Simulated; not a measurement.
Theory: DFT PBE, scalar-relativistic, plane waves, PAW. Settings: cutoff 420 eV, Γ-centred meshes spaced at most about 0.3 Å⁻¹, and about 0.25 Å⁻¹ or finer for metals (2π included), Gaussian smearing. No spin polarisation in the final relaxations.

All energies are static (0 K, no zero-point motion). All come from trial cells, and lower structures may exist.

Question: Order these relaxed structures of SiP₂ by energy, lowest first, with the energy over the lowest of them.
A.

```cif
data_structure
_symmetry_space_group_name_H-M 'P6/mmm'
_symmetry_Int_Tables_number 191
_cell_length_a 4.4942
_cell_length_b 4.4942
_cell_length_c 5.0711
_cell_angle_alpha 90.000
_cell_angle_beta 90.000
_cell_angle_gamma 120.000
_cell_volume 88.70
loop_
_atom_site_label
_atom_site_type_symbol
_atom_site_symmetry_multiplicity
_atom_site_Wyckoff_symbol
_atom_site_fract_x
_atom_site_fract_y
_atom_site_fract_z
_atom_site_occupancy
Si1 Si 2 c 0.33333 0.66667 0.00000 1
P1 P 2 e 0.00000 0.00000 0.28366 1
P2 P 2 d 0.33333 0.66667 0.50000 1
```

B.

```cif
data_structure
_symmetry_space_group_name_H-M 'Fm-3m'
_symmetry_Int_Tables_number 225
_cell_length_a 5.7969
_cell_length_b 5.7969
_cell_length_c 5.7969
_cell_angle_alpha 90.000
_cell_angle_beta 90.000
_cell_angle_gamma 90.000
_cell_volume 194.80
loop_
_atom_site_label
_atom_site_type_symbol
_atom_site_symmetry_multiplicity
_atom_site_Wyckoff_symbol
_atom_site_fract_x
_atom_site_fract_y
_atom_site_fract_z
_atom_site_occupancy
Si1 Si 4 a 0.00000 0.00000 0.00000 1
P1 P 8 c 0.25000 0.75000 0.75000 1
```

Answer: B (0 meV/atom), A (58 meV/atom). Forms: B fluorite type, Fm-3m; A P6/mmm. Counting P atoms around Si (those within 1.25 times the shortest such distance or 1.15 times the sum of covalent radii, 1.27 where that leaves under three; a plus sign parts nearer from farther groups): B has Si 8; A has Si 2+6. A holds P–P pairs (shortest 2.19 Å); in B the shortest P–P distance is 2.90 Å. Even the lowest lies +0.51 eV/atom against the elements.

Cells relaxed within their symmetry can be saddle points. The part of the Crystallography Open Database at hand lists SiP2 in space group No. 205, which no cell shown has. Some candidate types were left out of the draw beforehand, so a known form may be missing.

Time and hardware: of two of the runs behind this (PBE cell relaxation; inputs of 3 to 6 atoms), the shorter took 40 s of wall time and the longer 97 s, on one thread of Arm Neoverse N1. Launch command: `dft run input.yaml --threads 1 --pin off --max-ram 2560MiB --backend cpu --events-out ev --progress --plain --runs-dir out`. The hosts were shared, so the times are rough. The program was a development build.
